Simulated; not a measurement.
# Two states of KCoF₃

```
CELL_PARAMETERS angstrom
4.04905 0.00000 0.00000
0.00000 4.04905 0.00000
0.00000 0.00000 8.09810
ATOMIC_POSITIONS crystal
K 0.00000 0.00000 0.00000
K 0.00000 0.00000 0.50000
Co 0.50000 0.50000 0.25000
Co 0.50000 0.50000 0.75000
F 0.50000 0.50000 0.00000
F 0.50000 0.50000 0.50000
F 0.00000 0.50000 0.25000
F 0.00000 0.50000 0.75000
F 0.50000 0.00000 0.25000
F 0.50000 0.00000 0.75000
```

The numbers come from plane-wave PAW DFT: PBE, 420 eV, 6×6×3 Γ-centred k points, methfessel-paxton occupations (width 0.2584 eV). Nothing was relaxed.

State A: Co3 up, Co4 down (collinear spin). State B: Co3 up, Co4 up (collinear spin).

**Question.** Which state is lower, and how do they differ?

**Answer.** State A is lower by 7.3 meV an atom at zero smearing. So small a gap isn't resolved on this mesh where a state is a metal.

| state | free energy (meV/atom) | largest moment in a small sphere (μB) | net moment (μB/cell) | gap on mesh (eV) | pressure (GPa) | largest force (eV/Å) |
| --- | --- | --- | --- | --- | --- | --- |
| A | 0.0 | 2.53 | 0.00 | 0.20 | 4.3 | 0.03 |
| B | 7.3 | 2.56 | 6.00 | 0.14 | 4.6 | 0.03 |

Origin: a known structure type with other elements, at an estimated volume, so it need not be a known compound. Caveats: semilocal functionals often miss the gap of such magnets; wide smearing; the gap is not wide against the smearing.

Run times: of two timed runs behind this (inputs of 10 atoms), the shorter took 52 s of wall time and the longer 65 s, on 2 threads (processor not recorded). The program was a development build.
